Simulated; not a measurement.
**Two states of NbC**

```
CELL_PARAMETERS angstrom
3.32026 0.00000 0.00000
0.07455 4.43802 0.00000
0.00000 0.00000 23.33799
ATOMIC_POSITIONS crystal
Nb 0.77159 0.26096 0.36548
Nb 0.22432 0.71778 0.43223
Nb 0.83456 0.20101 0.50138
Nb 0.31933 0.70766 0.56826
Nb 0.81730 0.21452 0.63391
C 0.75956 0.73438 0.36421
C 0.26574 0.21923 0.42774
C 0.79039 0.70981 0.49644
C 0.27187 0.19259 0.56851
C 0.81439 0.68044 0.63579
```

Level: PBE, with U_eff = 2.73 eV on Nb d (all-electron-ortho-atomic projectors), dipole correction along c with an applied field of 0.231 V/Å; 420 eV; 5×4×1 (shifted by 0.5, 0.5, 0 steps) mesh; fermi-dirac occupations (width 0.1 eV); the program, fixed geometry.

State A: no moments (no spin polarisation). State B: Nb1 up, Nb5 up (collinear spin).

**Question.** Compare the two self-consistent states.

**Answer.** State B is lower by 10.2 meV an atom at zero smearing; in free energy at this smearing B lies -8.0 meV an atom from A.

```tsv
state	free energy (meV/atom)	largest moment in a small sphere (μB)	net moment (μB/cell)	gap on mesh (eV)	pressure (GPa)	largest force (eV/Å)
A	8.0	0.00	0.00	metal	-3.8	2.76
B	0.0	0.51	2.08	metal	-3.3	2.69
```

Origin: a slab in vacuum, so it need not be a known compound. Caveats: the exchange-correlation potential is rough where the density is thin; the k mesh is coarse if the cell is a metal; atoms or cell far from equilibrium; stress is the mean over slab and vacuum.

Time and hardware: of two timed runs behind this (inputs of 10 atoms), the shorter took 9.9 s of wall time and the longer 29 s, on 2 threads (processor not recorded). The program was a development build.
